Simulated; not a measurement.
# Graphene monolayer in a perpendicular field

Wanted: the out-of-plane response of the graphene monolayer. A positive field points along +c.

Main program and level: unnamed code; plane-wave DFT, PBEsol-D3(BJ), built-in PAW, in the first sound run; inputs show where later runs differ.

This is a report of a sequence of runs, with most program output left out.

In doubt: Bader basins on short bonds can need a finer grid (steps 3, 7), which would bear on Bader charges.

## 1. Starting point

The cell holds 2 atoms: 2 C. Its edges and angles: a = 2.467 Å, b = 2.467 Å, c = 18.000 Å, α = 90.0°, β = 90.0°, γ = 120.0°. Vacuum lies along c.

## 2. Relaxation

The starting cell is a guess, so the in-plane lattice and the atoms are relaxed first, with the slab cut off from its images along the normal. The program lengthens the vector along the normal by itself, so c and the volume that it reports differ from the typed ones.

The input, input.yaml:

```yaml
crystal:
  lattice:
    - [2.467, 0.0, 0.0]
    - [-1.2335, 2.1364846711, 0.0]
    - [0.0, 0.0, 18.0]
  atoms:
    - { symbol: C, position: [0.6666666667, 0.3333333333, 0.5] }
    - { symbol: C, position: [0.3333333333, 0.6666666667, 0.5] }
  periodic: [true, true, false]
kpoints:
  mp_grid: { grid: [18, 18, 1] }
hamiltonian:
  xc: pbesol
  dispersion: d3bj
scf:
  occupations: { method: fermi_dirac, width: 0.05 }
  convergence: { dr2_threshold: 1.0e-09 }
relax:
  f_tol: 0.004
  max_steps: 90
  cell: {}
output:
  write_potential: true
  write_density: true
  volumetric_format: npy
```

On the command line:

```sh
$ dft run input.yaml --threads 2 --pin off --max-ram 3072MiB --backend cpu --events-out ev --progress --plain --runs-dir out
```

The job ended after 3.7 s (2 threads of Intel Xeon 6975P-C (Granite Rapids), shared host; peak memory 0.42 GiB; 6.4 s of CPU time).

Relaxation path:

```tsv
step	energy less that of the first step (eV)	largest force component (eV/Å)	volume (Å³)
1	0.0000	0.0000	125.44
2	-0.0017	0.0000	124.90
3	-0.0020	0.0000	124.59
4*	-0.0016	0.0000	124.59
```

Relaxation steps marked * repeat the geometry before them on a plane-wave basis chosen anew for their cell, so energy and pressure can jump there.

The run keeps the 24 symmetry operations that it works with, so distortions that break them were not tested.

```tsv
cell as run	before	after	change
a (Å)	2.467	2.459	-0.3 %
b (Å)	2.467	2.459	-0.3 %
```

The relaxed structure:

```cif
data_structure
_symmetry_space_group_name_H-M 'P 1'
_symmetry_Int_Tables_number 1
_cell_length_a 2.4586
_cell_length_b 2.4586
_cell_length_c 23.8000
_cell_angle_alpha 90.000
_cell_angle_beta 90.000
_cell_angle_gamma 120.000
_cell_volume 124.59
loop_
_atom_site_label
_atom_site_type_symbol
_atom_site_fract_x
_atom_site_fract_y
_atom_site_fract_z
_atom_site_occupancy
C1 C 0.66667 0.33333 0.37815 1
C2 C 0.33333 0.66667 0.37815 1
```

Numbers from this step:

```
energy at zero smearing : -493.4709 eV
```

The lattice constant a goes from 2.467 to 2.459 Å.

## 3. Atoms held, field 0

A sawtooth potential applies the field, turning back in the middle of the vacuum. With the dipole correction the typed value is the field outside the slab. The induced dipole is small, so the SCF threshold is tight.

The input, input.yaml:

```yaml
crystal:
  lattice:
    - [2.4585592931, 0.0, 0.0]
    - [-1.2292796466, 2.1291748045, 0.0]
    - [0.0, 0.0, 18.0]
  atoms:
    - { symbol: C, position: [0.6666666667, 0.3333333333, 0.5] }
    - { symbol: C, position: [0.3333333333, 0.6666666667, 0.5] }
kpoints:
  mp_grid: { grid: [24, 24, 1] }
  band_path:
    path: [[0, 0, 0], [0.5, 0, 0], [0.33333333, 0.33333333, 0], [0, 0, 0]]
    npoints: 16
hamiltonian:
  xc: pbesol
  dispersion: d3bj
scf:
  occupations: { method: fermi_dirac, width: 0.05 }
  convergence: { dr2_threshold: 1.0e-10 }
efield:
  axis: 3
  dipole_correction: true
  ramp_position: 0.97
  ramp_width: 0.06
  amplitude: 0
output:
  dos: { projected: true, e_range: [-6, 5] }
  bader: true
  write_potential: true
  write_density: true
  volumetric_format: npy
  elf: true
```

Wall time 11 s (2 threads); peak memory 0.42 GiB.

This step gave:

| Property | Result |
| --- | --- |
| energy at zero smearing | -493.4723 eV |
| work function, upper face | 4.307 eV |
| dipole along the normal | -8.04e-7 e·Å |

Running mean over a fixed 2.7 Å (it still follows the layers) of the planar mean; the ramp of the sawtooth is left out. Table of electron's electrostatic potential energy less the Fermi level by z:

```tsv
z (Å)	electron's electrostatic potential energy less the Fermi level (eV)
2.88	4.31
3.17	4.31
3.60	4.31
3.89	4.31
4.18	4.31
4.46	4.31
4.90	4.31
5.18	4.31
5.47	4.30
5.90	4.29
6.19	4.25
6.48	4.16
6.91	3.66
7.20	2.49
7.49	-0.106
7.78	-3.50
8.21	-6.83
8.50	-7.51
8.78	-7.74
9.22	-7.74
9.50	-7.51
9.79	-6.83
10.22	-3.50
10.51	-0.106
10.80	2.49
11.09	3.66
11.52	4.16
11.81	4.25
12.10	4.29
12.53	4.30
12.82	4.31
13.10	4.31
13.54	4.31
13.82	4.31
14.11	4.31
14.40	4.31
14.83	4.31
15.12	4.31
```

The density of states has structure finer than the step of the table below, so its rows give means over 0.25 eV, whole bins alone (the curve runs from -6 to 1.99 eV). Peaks (eV: height): -5.340: 0.854, -2.390: 0.797, 1.640: 1.16, 1.720: 0.976.

The density of states by energy, zero at the Fermi level; means over each step:

energy (eV), density of states (states/eV a cell) and a bar:
```
    -5.75       0.65 #########################
    -5.50       0.58 #######################
    -5.25       0.77 ##############################
    -5.00       0.65 #########################
    -4.75       0.61 ########################
    -4.50       0.60 #######################
    -4.25       0.58 #######################
    -4.00       0.57 ######################
    -3.75       0.56 ######################
    -3.50       0.56 ######################
    -3.25       0.56 ######################
    -3.00       0.43 #################
    -2.75       0.40 ################
    -2.50       0.54 #####################
    -2.25       0.43 #################
    -2.00       0.31 ############
    -1.75       0.23 #########
    -1.50       0.19 #######
    -1.25       0.15 ######
    -1.00       0.11 ####
    -0.75       0.09 ###
    -0.50       0.04 ##
    -0.25       0.02 #
     0.00       0.01 
     0.25       0.02 #
     0.50       0.05 ##
     0.75       0.10 ####
     1.00       0.13 #####
     1.25       0.21 ########
     1.50       0.33 #############
     1.75       0.67 ##########################
```

Layers: C2 from below. The projected DOS per atom by energy from the Fermi level; read off at these points:

energy from the Fermi level (eV), projected DOS per atom (states/eV) and a bar:
```
    -5.96      0.474 ##############################
    -5.78      0.310 ####################
    -5.51      0.272 #################
    -5.33      0.412 ##########################
    -5.06      0.330 #####################
    -4.88      0.312 ####################
    -4.70      0.301 ###################
    -4.43      0.296 ###################
    -4.25      0.288 ##################
    -4.07      0.283 ##################
    -3.80      0.277 #################
    -3.62      0.279 ##################
    -3.35      0.272 #################
    -3.17      0.280 ##################
    -2.99      0.187 ############
    -2.72      0.201 #############
    -2.54      0.240 ###############
    -2.45      0.313 ####################
    -2.36      0.302 ###################
    -2.09      0.169 ###########
    -1.91      0.141 #########
    -1.64      0.108 #######
    -1.46      0.086 #####
    -1.28      0.079 #####
    -1.01      0.054 ###
    -0.83      0.049 ###
    -0.65      0.031 ##
    -0.38      0.017 #
    -0.20      0.009 
     0.07      0.003 
     0.25      0.012 #
     0.43      0.020 #
     0.70      0.050 ###
     0.88      0.055 ###
     1.06      0.072 ####
     1.33      0.119 #######
     1.51      0.144 #########
     1.69      0.379 ########################
     1.78      0.283 ##################
     1.96      0.204 #############
```

Electronic bands along the path, in eV, zero at the Fermi level:

```tsv
point	band 2	band 3	band 4	band 5	band 6	band 7	band 8
Γ	-7.71	-3.00	-3.00	3.37	4.18	4.45	5.70
halfway	-7.41	-5.96	-5.05	5.38	6.21	6.52	7.29
M	-13.30	-6.44	-2.38	1.66	7.43	11.26	11.40
halfway	-12.89	-8.27	-1.78	1.45	9.99	11.64	11.81
K	-12.56	-10.68	0.00	0.00	10.52	12.99	12.99
halfway	-7.74	-6.44	-5.40	6.05	6.43	6.89	7.20
Γ	-7.71	-3.00	-3.00	3.37	4.18	4.45	5.70
```

Valence density in the ca plane at fractional y = 0.333, with atoms of C within 0.2 Å of it. It is the smooth field of the valence electrons, not physical close to the nuclei.

Values in e/Å³, 5 rows by 16 columns, each cell a mean:
```
0.0 0.0 0.0 0.0 0.0 0.0 0.0 0.7 1.0 0.0 0.0 0.0 0.0 0.0 0.0 0.0
0.0 0.0 0.0 0.0 0.0 0.0 0.0 0.8 1.1 0.1 0.0 0.0 0.0 0.0 0.0 0.0
0.0 0.0 0.0 0.0 0.0 0.0 0.0 0.7 1.0 0.0 0.0 0.0 0.0 0.0 0.0 0.0
0.0 0.0 0.0 0.0 0.0 0.0 0.0 0.4 0.6 0.0 0.0 0.0 0.0 0.0 0.0 0.0
0.0 0.0 0.0 0.0 0.0 0.0 0.0 0.4 0.6 0.0 0.0 0.0 0.0 0.0 0.0 0.0
```
Columns run along c (18.0 Å), rows up along a (2.5 Å). Atoms in or near the plane, at fractional coordinates: C at (0.50, 0.67).

Electrostatic potential energy in the ca plane at fractional y = 0.333, with atoms of C within 0.2 Å of it. With pseudopotentials it is smooth inside the atoms' cores, unlike the true potential.

Ten even steps from '0' (-20 eV) to '9' (2 eV), each cell a mean:
```
99999999999999999999610489999999999999999999
99999999999999999998400079999999999999999999
99999999999999999998300079999999999999999999
99999999999999999998400179999999999999999999
99999999999999999999720489999999999999999999
99999999999999999999742689999999999999999999
99999999999999999999742689999999999999999999
99999999999999999999743689999999999999999999
```
Columns run along c (18.0 Å; values clipped at the 3rd and 97th percentile), rows up along a (2.5 Å). Atoms in or near the plane, at fractional coordinates: C at (0.50, 0.67).

ELF in the ca plane at fractional y = 0.333, with atoms of C within 0.2 Å of it. It is the smooth field of the valence electrons, not physical close to the nuclei.

Ten even steps from '0' (0.00) to '9' (0.78), each cell a mean:
```
00000000000000000015899963000000000000000000
00000000000000000026854774100000000000000000
00000000000000000026831674100000000000000000
00000000000000000025876874100000000000000000
00000000000000000014899963000000000000000000
00000000000000000013688742000000000000000000
00000000000000000013577641000000000000000000
00000000000000000013689852000000000000000000
```
Columns run along c (18.0 Å), rows up along a (2.5 Å). Atoms in or near the plane, at fractional coordinates: C at (0.50, 0.67).

The work function of the upper face is 4.31 eV.

## 4. Atoms held, field 0.1 V/Å

input.yaml: that of step 3 with these lines changed.

```diff
@@ -24,6 +24,4 @@
   ramp_width: 0.06
-  amplitude: 0
+  amplitude: 0.1
 output:
-  dos: { projected: true, e_range: [-6, 5] }
-  bader: true
   write_potential: true
@@ -31,2 +29 @@
   volumetric_format: npy
-  elf: true
```

It took 3.6 s on 2 threads; peak memory 0.4 GiB.

The dipole is 0.00602 e·Å.

## 5. Single point, field -0.1 V/Å

input.yaml: that of step 4 with these lines changed.

```diff
@@ -24,3 +24,3 @@
   ramp_width: 0.06
-  amplitude: 0.1
+  amplitude: -0.1
 output:
```

Wall time 3.5 s (2 threads); peak memory 0.38 GiB.

The dipole is -0.00602 e·Å.

## 6. Atoms held, field 0.5 V/Å

input.yaml: that of step 5 with these lines changed.

```diff
@@ -24,3 +24,3 @@
   ramp_width: 0.06
-  amplitude: -0.1
+  amplitude: 0.5
 output:
```

Run time: 4 s. Hardware: 2 threads; peak memory 0.4 GiB; 7.2 s of CPU time.

The dipole is 0.0301 e·Å.

## 7. Atoms held, field -0.3 V/Å

input.yaml: that of step 6 with these lines changed.

```diff
@@ -24,4 +24,6 @@
   ramp_width: 0.06
-  amplitude: 0.5
+  amplitude: -0.3
 output:
+  dos: { projected: true, e_range: [-6, 5] }
+  bader: true
   write_potential: true
@@ -29 +31,2 @@
   volumetric_format: npy
+  elf: true
```

Run time: 9 s. Hardware: 2 threads; peak memory 0.4 GiB; 17 s of CPU time.

The dipole is -0.0181 e·Å.

## 8. Response, atoms held

This step: plane-wave DFT, PBEsol-D3(BJ), built-in PAW; response to a field along the normal, atoms held.

The dipoles give the slope, and the difference of two potentials shows where the field is screened.

Numbers from this step:

- equivalent conductor thickness p/(ε₀AE): 2.081 Å
- distance between the outer atoms: 0 Å

Dipole of the cell against applied field:

```tsv
applied field (V/Å)	dipole of the cell (e·Å)
-0.300	-0.0181
-0.100	-0.00602
0.000	-8.0e-7
0.100	0.00602
0.500	0.0301
```

Local field over the applied field, running mean. From the potentials at -0.1 and 0.1 V/Å; running mean over 2.5 Å. Local field over applied field against z:

```tsv
z (Å)	local field over applied field
4.5	1.000
5.0	0.999
5.5	0.995
6.0	0.982
6.5	0.940
7.0	0.835
7.5	0.672
8.0	0.502
8.5	0.350
9.0	0.289
9.5	0.350
10.0	0.502
10.5	0.672
11.0	0.835
11.5	0.940
12.0	0.982
12.5	0.995
13.0	0.999
13.5	1.000
```

Electrons, planar mean, per unit field. Induced electron density against z:

z (Å), induced electron density (e/Å³ per V/Å) and a bar from the least value:
```
     4.03    0.00000 ###############
     4.32    0.00000 ###############
     4.61    0.00000 ###############
     4.90    0.00000 ###############
     5.04    0.00000 ###############
     5.33    0.00001 ###############
     5.62    0.00002 ###############
     5.90    0.00005 ###############
     6.19    0.00011 ###############
     6.48    0.00023 ################
     6.77    0.00049 #################
     7.06    0.00097 ##################
     7.20    0.00134 ####################
     7.49    0.00239 #######################
     7.78    0.00366 ###########################
     8.06    0.00439 ##############################
     8.35    0.00333 ##########################
     8.64    0.00041 ################
     8.93   -0.00038 ##############
     9.07    0.00038 ################
     9.36   -0.00041 ##############
     9.65   -0.00333 ####
     9.94   -0.00439 
    10.22   -0.00366 ###
    10.51   -0.00239 #######
    10.80   -0.00134 ##########
    10.94   -0.00097 ############
    11.23   -0.00049 #############
    11.52   -0.00023 ##############
    11.81   -0.00011 ###############
    12.10   -0.00005 ###############
    12.38   -0.00002 ###############
    12.67   -0.00001 ###############
    12.96    0.00000 ###############
    13.10    0.00000 ###############
    13.39    0.00000 ###############
    13.68    0.00000 ###############
    13.97    0.00000 ###############
```

By hand: between -0.1 and 0.1 V/Å the dipole changes by 0.01204 e·Å, a slope of 0.06019 e·Å²/V. A perfect conductor of thickness t has p = ε₀AEt, so t = 180.95 × 0.06019 / 5.235 = 2.08 Å (e/ε₀ = 180.95 V·Å, A in Å²).

The induced dipole is that of a conductor 2.08 Å thick.

## 9. Field on, atoms free, field 0.1 V/Å

This step: plane-wave DFT, PBEsol-D3(BJ), built-in PAW.

Now the atoms may follow the field. A weak field makes forces of meV/Å to tens of meV/Å, so the force tolerance is set well below the usual one.

input.yaml, the sections that differ from step 7:

```yaml
kpoints:
  mp_grid: { grid: [18, 18, 1] }
efield:
  axis: 3
  dipole_correction: true
  ramp_position: 0.97
  ramp_width: 0.06
  amplitude: 0.1
relax:
  f_tol: 0.001
  max_steps: 60
output:
  write_potential: true
  write_density: true
  volumetric_format: npy
# crystal, hamiltonian, scf: as in step 7
```

The job ended after 1.7 s (2 threads; peak memory 0.37 GiB; 2.8 s of CPU time).

The forces vanish from the start, and no atom moves.

This step gave:

```yaml
energy_at_zero_smearing: -493.4714 eV
dipole_along_the_normal: 0.006018 e·Å
```

The dipole is 0.00602 e·Å.

## 10. Field on, atoms free, field -0.1 V/Å

The opposite sign, again from the field-free geometry; the difference of the two cancels what relaxes without a field.

input.yaml: that of step 9 with these lines changed.

```diff
@@ -21,3 +21,3 @@
   ramp_width: 0.06
-  amplitude: 0.1
+  amplitude: -0.1
 relax:
```

Elapsed: 1.7 s, on 2 threads; peak memory 0.37 GiB; 2.9 s of CPU time.

The forces vanish from the start, and no atom moves.

Numbers from this step:

* dipole along the normal: -0.006018 e·Å

The dipole is -0.00602 e·Å.

## 11. Response, atoms relaxed

This step: plane-wave DFT, PBEsol-D3(BJ), built-in PAW; response to a field along the normal, atoms relaxed.

The same analysis on the two relaxed runs holds the ionic part too; their mesh is coarser, so small differences from the held value can come from that.

This step gave:

- equivalent conductor thickness p/(ε₀AE): 2.080 Å

Table of dipole of the cell by applied field:

```tsv
applied field (V/Å)	dipole of the cell (e·Å)
-0.1000	-0.00602
0.1000	0.00602
```

Local field over the applied field, running mean. From the potentials at -0.1 and 0.1 V/Å; running mean over 2.5 Å. Local field over applied field against z:

```tsv
z (Å)	local field over applied field
4.5	1.000
5.0	0.999
5.5	0.995
6.0	0.982
6.5	0.940
7.0	0.835
7.5	0.672
8.0	0.502
8.5	0.350
9.0	0.289
9.5	0.350
10.0	0.502
10.5	0.672
11.0	0.835
11.5	0.940
12.0	0.982
12.5	0.995
13.0	0.999
13.5	1.000
```

Electrons, planar mean, per unit field. The induced electron density by z:

z (Å), induced electron density (e/Å³ per V/Å) and a bar from the least value:
```
     4.03    0.00000 ###############
     4.32    0.00000 ###############
     4.75    0.00000 ###############
     5.04    0.00000 ###############
     5.47    0.00001 ###############
     5.76    0.00003 ###############
     6.05    0.00007 ###############
     6.48    0.00023 ################
     6.77    0.00049 #################
     7.06    0.00097 ##################
     7.49    0.00239 ########################
     7.78    0.00366 ############################
     8.21    0.00416 ##############################
     8.50    0.00195 ######################
     8.78   -0.00055 #############
     9.22    0.00055 #################
     9.50   -0.00195 ########
     9.79   -0.00416 
    10.22   -0.00366 ##
    10.51   -0.00239 ######
    10.94   -0.00097 ############
    11.23   -0.00049 #############
    11.52   -0.00023 ##############
    11.95   -0.00007 ###############
    12.24   -0.00003 ###############
    12.53   -0.00001 ###############
    12.96    0.00000 ###############
    13.25    0.00000 ###############
    13.68    0.00000 ###############
    13.97    0.00000 ###############
```

The induced dipole is that of a conductor 2.08 Å thick.

## 12. Same geometry, cutoff 420 eV, functional LDA

This step: plane-wave DFT, LDA, built-in PAW.

The geometry is kept and the functional is LDA; other changes against the main runs: SCF threshold 1.0e-10 → 1.0e-09 eV, k-mesh 24×24×1 → 12×12×1 and no dispersion term, which doesn't act on the electrons.

input.yaml, the sections that differ from step 10:

```yaml
kpoints:
  mp_grid: { grid: [12, 12, 1] }
hamiltonian:
  xc: lda
scf:
  occupations: { method: fermi_dirac, width: 0.05 }
  convergence: { dr2_threshold: 1.0e-09 }
efield:
  axis: 3
  dipole_correction: true
  ramp_position: 0.97
  ramp_width: 0.06
  amplitude: 0.1
# crystal, output: as in step 10
# relax: removed
```

Wall time 1 s (2 threads); peak memory 0.31 GiB; 1.5 s of CPU time.

Numbers from this step:

```
energy at zero smearing : -485.9081 eV
dipole along the normal : 0.006025 e·Å
```

The dipole is 0.00602 e·Å.

## 13. Same geometry, cutoff 420 eV, functional LDA (run 2)

The same run in the opposite field.

input.yaml: that of step 12 with these lines changed.

```diff
@@ -20,3 +20,3 @@
   ramp_width: 0.06
-  amplitude: 0.1
+  amplitude: -0.1
 output:
```

The job ended after 0.97 s (2 threads; peak memory 0.31 GiB; 1.4 s of CPU time).

The dipole is -0.00603 e·Å.

(Continued in part 2 of 2.)

[Logs are printed without paths, hosts, clocks, repeated set-up lines and the standing remarks that a program may print on its own settings, such as how far it seeks lower states.]

[Hosts, paths, dates, database ids (printed as entryN), source tags and the programs' standing remarks are cut or masked in the printed files.]

[Maps of the electrostatic potential energy from the program leave out the sawtooth potential of an applied field or a dipole correction, so their vacuum need not be flat; planar profiles and work functions include it.]

[The density of states shown here was stored with 400 of the rows of the run's finer table, so its peaks can read low, often by over a quarter, or be missed, and its means over a window can be off by a tenth or more.]
